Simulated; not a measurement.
input.yaml

```yaml
crystal:
  lattice:
    - [0.0, 4.024862983, 4.024862983]
    - [4.024862983, 0.0, 4.024862983]
    - [4.024862983, 4.024862983, 0.0]
  atoms:
    - { symbol: Na, position: [0.125, 0.125, 0.125] }
    - { symbol: Na, position: [0.875, 0.875, 0.875] }
hamiltonian:
  xc: revpbe
  pseudopotentials:
    kind: paw
    paw:
      Na: "pseudopotentials/Na.paw"
basis:
  ecutwfc: 420
  fft_grid_basis: typed
kpoints:
  mp_grid: { grid: [8, 8, 8], shift: [0, 0, 0] }
magnetization:
  spin_polarized: false
scf:
  occupations: { method: fermi_dirac, width: 0.1 }
  lower_state_search: "off"
output:
  stress: true
```

Output

```
Engine: dft, aarch64-unknown-linux-gnu
Pseudopotentials: kind: paw
Pseudopotential: Na, paw, valence charge 9, recommended cutoff 420 eV (normal) 
Functional definition: revPBE
  parameter kappa = 1.245
  parameter beta = 0.06672455060314922
  exchange = pbe_x(kappa = kappa, mu = beta*pi^2/3)
  correlation = pbe_c(beta = beta)
Crystal: 2 atoms, lattice volume = 130.402 Å³
Basis set: ecut = 420 eV, 2637 PW (Γ)
Bands: 13, of which v1, the nominal top of the filled ones, is band 9 counted from 1 (8 counted from 0)
Symmetry: 48 space group operations
Space group: Fd-3m (ITA 227), of the structure as read, at distance tolerance 5.1e-5 Å
k-points: 29 of 512
Non-local potential: Na, projectors of the file, l = 0: 3, l = 1: 2, l = 2: 1
PAW form: soft (Blöchl's): semilocal exchange-correlation on the pseudo side does not see the compensation charge
PAW frozen core: Na, regenerated for the run's functional, and the local potential with it (the file was generated under x = pbe(κ = 0.804, μ = 0.2195149727645171), c = pbe(β = 0.06672455060314922))
PAW one-centre angular grid: Na, 110 points (default); XC on 64 Gauss nodes
Initial density: superposition of atomic densities (neutral atoms: chi_scale 0, normalization atom), corrected by the library's trained network
Initial wavefunctions: pseudopotential atomic-orbital guess
Functional: x = revpbe(κ = 1.245, μ = 0.2195149727645171), c = pbe(β = 0.06672455060314922)
SCF iter   1: F=—  HF=-2976.097888 eV  |F-HF|=—  |Δ(HF+E_count)|=         —  Δρ=1.61e-3  dr2=1.94e-3  ethr=1.77e-3  ⟨swp⟩=4.1  Hψ=1805  notcnv=0
SCF iter   2: F=—  HF=-2976.096637 eV  |F-HF|=—  |Δ(HF+E_count)|=   1.25e-3  Δρ=4.24e-4  dr2=2.81e-4  ethr=1.08e-5  ⟨swp⟩=2.0  Hψ=874  notcnv=0
SCF iter   3: F=—  HF=-2976.096980 eV  |F-HF|=—  |Δ(HF+E_count)|=   3.43e-4  Δρ=1.94e-4  dr2=9.62e-5  ethr=1.56e-6  ⟨swp⟩=3.0  Hψ=645  notcnv=0
SCF iter   4: F=—  HF=-2976.097085 eV  |F-HF|=—  |Δ(HF+E_count)|=   1.05e-4  Δρ=5.94e-5  dr2=1.53e-5  ethr=5.35e-7  ⟨swp⟩=2.0  Hψ=424  notcnv=0
SCF iter   5: F=—  HF=-2976.097089 eV  |F-HF|=—  |Δ(HF+E_count)|=   4.15e-6  Δρ=2.28e-5  dr2=9.81e-7  ethr=8.50e-8  ⟨swp⟩=2.0  Hψ=412  notcnv=0
SCF iter   6: F=-2976.097091 eV  HF=-2976.097091 eV  |F-HF|=1.63e-7  |Δ(HF+E_count)|=   1.89e-6  Δρ=5.03e-6  dr2=6.51e-8  ethr=5.56e-10  ⟨swp⟩=2.8  Hψ=1439  notcnv=0
SCF 1 converged in 6 iterations: F = -2976.097091 eV  dr2 = 6.51e-8
SCF converged after 6 iterations
Free energy (F): -2976.097091 eV
Harris-Foulkes:  -2976.097091 eV  (|F-HF|=1.63e-7)
Internal energy: -2976.058953 eV  (E = F + TS)
E sigma→0 (E₀):  -2976.078022 eV
Entropy (-TS):   -0.038138 eV (-19.069 meV/atom)
Fermi energy:    -0.058718 eV
--- Per-component energies (eV) ---
  E_band       = -522.943075
  E_kinetic    = 239.379499
  E_local      = -3301.803213  (includes V_loc(G=0)·N_el)
  E_nonlocal   = 229.666165
  E_hartree    = 1243.092829
  E_xc         = -76.188716
  E_vxc        = -97.255518  (∫ρ·V_xc dr)
  E_paw        = -529.645094  (= ΣΔE_a)
  E_vpaw       = -79.109445  (= ΣTr[D̂ρ^β])
  E_aug_tail   = -0.000073  (compensation charges beyond the density's cutoff)
  E_ewald      = -780.524278
  E_core_change = -0.036072  (= ΣΔE_core)
  E_smearing   = -0.038138  (= −TS)
  E_closure    = -0.000000  (closes the sum)
  Σ components = -2976.097091   (vs F -2976.097091, Δ=0.00e0)
--- Stress (GPa, compression-positive) ---
       -0.228931       0.000000       0.000000
       -0.000000      -0.228931       0.000000
       -0.000000      -0.000000      -0.228931
  P = ⅓ Tr σ = -0.2289 GPa (-2.289 kbar)
```

Run time: the revPBE equation of state behind this (2 atoms in its input) took 0.92 s (wall time) on 2 threads of Arm Neoverse V2. The host was shared, and the program was a development build.
